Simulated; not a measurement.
A relaxed cell of Al2B3Sb5 is given with its symmetry left out. The cell was found from a structure generator's guess, not taken from experiment.

Level of theory: DFT PBE, scalar-relativistic, plane waves, PAW. Cutoff 420 eV, Γ-centred mesh, Gaussian smearing, no spin polarisation.

```xyz
10
Lattice="-1.9799 1.9799 14.4432 1.9799 -1.9799 14.4432 1.9799 1.9799 -14.4432" Properties=species:S:1:pos:R:3 pbc="T T T"
Al    0.0000    1.9799    1.6939
Al    0.0000    1.9799   12.7492
B     1.9799    0.0000    4.6900
B     1.9799    0.0000    9.7532
B     0.0000    1.9799    7.2216
Sb    0.0000    0.0000   22.9318
Sb    0.0000    0.0000    5.9545
Sb    0.0000    0.0000   17.8577
Sb    0.0000    0.0000    0.0000
Sb    0.0000    0.0000   11.0286
```

Formation energies are uncorrected and refer to the elements' standard structures at the same level.

Question: What space group does it have?

Answer: I-4m2 (No. 119), with Al and B ordered on zinc blende sites. Conventional cell: a = 3.960 Å, c = 28.886 Å. Al is surrounded by 4 Sb at 2.61–2.62 Å; B on a site of symmetry 2mm is surrounded by 4 Sb at 2.35–2.36 Å; B on a site of symmetry -4m2 is surrounded by 4 Sb at 2.35 Å; Sb on a site of symmetry 2mm has 4 B at 2.35 Å; 2 more sites not described.

Question: What is its formation energy per atom?

Answer: +0.29 eV/atom. A positive value: parting into the elements would lower its energy.

Question: Is it a metal?

Answer: There is no gap on the 14×14×14 mesh, but valence and conduction bands meet within 0.015 eV, so at this level it has a zero gap rather than a metal's Fermi surface.

The last run used a 14×14×14 mesh for its 10-atom cell and Gaussian smearing of 0.10 eV. Spin–orbit coupling, which can matter for Sb, is left out. The zero gap may come from the functional, which often closes small gaps, or the cell may be a true semimetal. A structure relaxed within its symmetry needn't be a true minimum.

Wall-clock times with 10 atoms in the input, where recorded: PBE single point, 8.3 s; PBE cell relaxation (2 runs), 71 s to 5.8 min each. They ran on 4 threads of Arm Neoverse V2. Launch command: `dft run input.yaml --threads 4 --pin off --max-ram 8192MiB --backend cpu --events-out ev --progress --plain --runs-dir out`. The times give a sense of scale, and aren't a controlled comparison. The hosts were shared, and the program was a development build.
